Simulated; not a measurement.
LaNi, DFT, PBE, all-electron LAPW, scalar-relativistic, on 2 threads of Intel(R) Xeon(R) Platinum 8488C (Sapphire Rapids) (shared host).

Command: `dft run input.yaml --threads 2 --pin off --max-ram 6144MiB --backend cpu --events-out ev --progress --plain --runs-dir out`

```yaml
crystal:
  lattice:
    - [1.9336955288, -5.4488118975, 0.0]
    - [1.9336955288, 5.4488118975, 0.0]
    - [0.0, 0.0, 4.3788086771]
  atoms:
    - { symbol: La, position: [0.8658064684, 0.1341935316, 0.75] }
    - { symbol: La, position: [0.1341935316, 0.8658064684, 0.25] }
    - { symbol: Ni, position: [0.5737186709, 0.4262813291, 0.75] }
    - { symbol: Ni, position: [0.4262813291, 0.5737186709, 0.25] }
kpoints:
  mp_grid: { grid: [10, 10, 8] }
  band_path:
    path:
      - [0.0, 0.0, 0.0]
      - [-0.5, 0.5, 0.0]
      - [-0.2814856428, 0.7185143572, 0.0]
      - [0.2814856428, 0.2814856428, 0.0]
      - [0.0, 0.0, 0.0]
      - [0.0, 0.0, 0.5]
      - [0.2814856428, 0.2814856428, 0.5]
      - [-0.2814856428, 0.7185143572, 0.5]
      - [-0.5, 0.5, 0.5]
    npoints: 14
scf:
  occupations: { method: fermi_dirac, width: 0.05 }
hamiltonian:
  xc: pbe
  pseudopotentials: { kind: all_electron, lapw: { basis_error: 0.0005 } }
output:
  forces: true
  stress: true
  eigenvalues: true
  populations: true
  dos: { projected: true, de: 0.2, e_range: [-14, 8] }
```

How large is the problem that the program sets up?

155 irreducible k-points, 925 plane waves at Γ, 57 bands.

About how long does it take, and how much memory?

120 s of wall time for 19 SCF iterations, with a peak of 1.4 GiB. Times on shared machines scatter by tens of per cent.
